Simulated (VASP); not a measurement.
Pd (an interface model): single point with PBE

Pd (an interface model):

```xyz
11
Lattice="2.7850 0.0000 0.0000 -1.3925 2.4118 0.0000 0.0000 0.0000 25.0804" Properties=species:S:1:pos:R:3 pbc="T T T"
Pd    0.0000    0.0000    0.0113
Pd    0.0000    1.6079    2.2995
Pd    1.3925    0.8039    4.5718
Pd    0.0000    0.0000    6.8473
Pd    0.0000    1.6079    9.1226
Pd    1.3925    0.8039   11.4002
Pd    0.0000    0.0000   13.6778
Pd    0.0000    1.6079   15.9531
Pd    1.3925    0.8039   18.2285
Pd    0.0000    0.0000   20.5008
Pd    0.0000    1.6079   22.7890
```

The cell was built by a generator and needn't be a form met in nature.

```
Program                : VASP 6.6.1
Task                   : single point
Functional             : PBE
Potentials or basis    : VASP PAW PBE potentials, release 64 (Pd)
Cutoff                 : 520 eV
k mesh                 : 19 × 19 × 4
Occupations            : gaussian, width 0.6 eV
Spin                   : no spin polarisation
Dipole correction      : no
Further INCAR settings : ALGO = Normal; EDIFF = 1e-06
```

```
Pressure               : 1.2 GPa
Largest force          : 0.039 eV/Å
Band gap on the k mesh : none (metal or under the smearing width)
```

Forces in eV/Å, atoms in the order of the input:
```
Pd   0.000  0.000 -0.019
Pd   0.000  0.000 -0.039
Pd   0.000  0.000  0.005
Pd   0.000  0.000  0.001
Pd   0.000  0.000  0.011
Pd   0.000  0.000  0.000
Pd   0.000  0.000 -0.011
Pd   0.000  0.000 -0.001
Pd   0.000  0.000 -0.005
Pd   0.000  0.000  0.039
Pd   0.000  0.000  0.019
```

Stress tensor (GPa, compression positive):
```
1.25 0.00 0.00
0.00 1.25 0.00
0.00 0.00 1.04
```

Levels at points of the mesh, in eV from the Fermi level:
```
           k point  band 54  band 55  band 56  band 57  band 58  band 59
(0.00, 0.00, 0.00)    -0.98    -0.98    -0.98    -0.59    -0.59    -0.52
(0.00, 0.00, 0.50)    -0.78    -0.78    -0.74    -0.74    -0.42    -0.42
```

Run time: 3.8 min on 8 MPI ranks on AMD EPYC 9R45 96-Core Processor (Zen 5), on a shared host, peak memory 1.1 GiB a rank.
